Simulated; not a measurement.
**N started in the widest void in wurtzite AlN, 97 atoms, charge −2**

All numbers come from an electronic-structure code (PAW, plane waves, no spin–orbit coupling) at the single k point (¼, ¼, ¼) without its symmetry partners. The atoms were relaxed with PBEsol in a fixed cell; other functionals are single points on those atoms unless said otherwise. The valence top and gap of the host come from its small cell on a dense mesh, with the band extrema sought between the mesh points, lined up by the mean potential, PBEsol gap 4.09 eV, HSE06 gap 5.54 eV. The charge correction uses an assumed dielectric constant of 8.5.

Relaxed structure:

```
Al N
1.0
     9.34145    0.00000    0.00000
     0.00000   10.78657    0.00000
     0.00000    0.00000    9.96706
Al N
48 49
Direct
  0.16722 0.08264 0.25044
  0.16683 0.07587 0.74938
  0.99888 0.33428 0.24955
  0.01268 0.32398 0.75413
  0.50105 0.08344 0.24963
  0.49776 0.08932 0.74801
  0.33612 0.33446 0.25133
  0.32037 0.32672 0.75471
  0.16731 0.58397 0.24816
  0.16456 0.58137 0.74560
  0.00038 0.83223 0.24812
  0.99600 0.83085 0.74638
  0.83307 0.08336 0.24933
  0.83360 0.08890 0.74734
  0.66730 0.33296 0.24456
  0.66387 0.34482 0.74013
  0.50191 0.58275 0.24696
  0.50796 0.57884 0.74200
  0.33412 0.83213 0.24893
  0.33564 0.83072 0.74730
  0.83459 0.58364 0.24237
  0.81868 0.57919 0.73826
  0.66731 0.83122 0.24939
  0.66403 0.85107 0.75377
  0.00041 0.16801 0.49859
  0.00100 0.16511 0.00130
  0.33450 0.16848 0.49906
  0.33197 0.16547 0.00189
  0.16841 0.41550 0.49803
  0.16645 0.41698 0.00266
  0.00106 0.66596 0.49608
  0.99826 0.66532 0.99303
  0.66727 0.16660 0.49739
  0.66645 0.16870 0.99529
  0.51352 0.42007 0.51096
  0.49883 0.41624 0.99352
  0.33559 0.66541 0.49835
  0.33432 0.66515 0.99534
  0.16763 0.91607 0.49898
  0.16650 0.91399 0.99849
  0.82765 0.42078 0.50396
  0.83350 0.41606 0.99152
  0.67146 0.65775 0.50951
  0.66593 0.66854 0.99152
  0.50210 0.91524 0.49905
  0.49878 0.91870 0.00059
  0.83258 0.91542 0.49853
  0.83413 0.91867 0.99983
  0.00067 0.16580 0.19128
  0.00538 0.16109 0.68953
  0.33352 0.16613 0.19190
  0.32741 0.16321 0.69016
  0.16741 0.41708 0.19218
  0.16495 0.41520 0.68888
  0.00226 0.66733 0.18366
  0.99504 0.66432 0.68701
  0.66707 0.16513 0.18589
  0.66534 0.17023 0.68838
  0.50040 0.41649 0.18532
  0.47490 0.40611 0.70047
  0.33398 0.66645 0.18690
  0.33334 0.66465 0.68872
  0.16733 0.91597 0.18951
  0.16611 0.91110 0.68963
  0.83420 0.41621 0.18349
  0.85538 0.39870 0.69892
  0.66705 0.66705 0.18368
  0.65858 0.69473 0.70030
  0.49980 0.91676 0.19088
  0.49520 0.92476 0.68967
  0.83450 0.91678 0.19026
  0.83462 0.92302 0.68953
  0.16758 0.08298 0.44028
  0.16662 0.08046 0.94104
  0.99952 0.33397 0.43891
  0.00412 0.33025 0.94390
  0.50030 0.08224 0.43967
  0.49858 0.08492 0.93966
  0.33799 0.33458 0.44079
  0.32856 0.33038 0.94500
  0.16863 0.58346 0.43880
  0.16629 0.58215 0.93751
  0.00137 0.83390 0.43890
  0.99878 0.83329 0.93791
  0.83431 0.08233 0.43959
  0.83411 0.08496 0.93901
  0.66846 0.32726 0.43112
  0.66574 0.33424 0.93561
  0.49948 0.58468 0.43588
  0.50010 0.58283 0.93638
  0.33397 0.83303 0.43956
  0.33409 0.83293 0.93910
  0.84132 0.58646 0.42803
  0.83140 0.58291 0.93385
  0.66770 0.83067 0.43952
  0.66632 0.83996 0.94388
  0.68365 0.49854 0.62199
```

Chemical potentials μ are those of reference phases of the elements at zero temperature by the same functional (the usual solids, diamond for C, grey Sn, and the molecules H2, N2, O2, F2, Cl2, Br2 and S8).

```csv
functional,E(defect) − E(host) − Σ nμ + q·E_VBM (eV),monopole (eV),alignment (eV),formation energy at E_F = VBM (eV),moment (μB),"wall time, shared host"
PBEsol,10.78,0.95,-0.19,11.54,1.0,41 s on NVIDIA H100 (relaxation)
```

Q: Estimate the formation energy and moment that HSE06 gives on these atoms.

A: 13.88 eV at E_F = VBM (13.10 eV before the monopole term 0.95 eV and the alignment -0.17 eV), moment 1.0 μB.

HSE06 one-electron levels near the gap (the ten most localised at most), from the host's valence top, not corrected for the charge's images:

| level (eV) | spin | filling | atoms sharing it | element of the atom with most weight |
| --- | --- | --- | --- | --- |
| -0.26 | down | 1.00 | 19.3 | N |
| -0.23 | up | 1.00 | 24.6 | N |
| -0.08 | up | 1.00 | 26.6 | N |
| -0.02 | down | 1.00 | 20.3 | N |
| 0.98 | up | 1.00 | 7.2 | N |
| 1.25 | down | 1.00 | 6.7 | N |
| 1.31 | up | 1.00 | 5.8 | N |
| 1.49 | up | 1.00 | 4.9 | N |
| 1.55 | down | 1.00 | 5.7 | N |
| 4.14 | down | 0.00 | 4.4 | N |

All elements are taken at their own reference at once; growth conditions shift these energies, within the limits that competing phases set.

One k point and a cell of this size can leave errors of several tenths of an eV in such numbers.
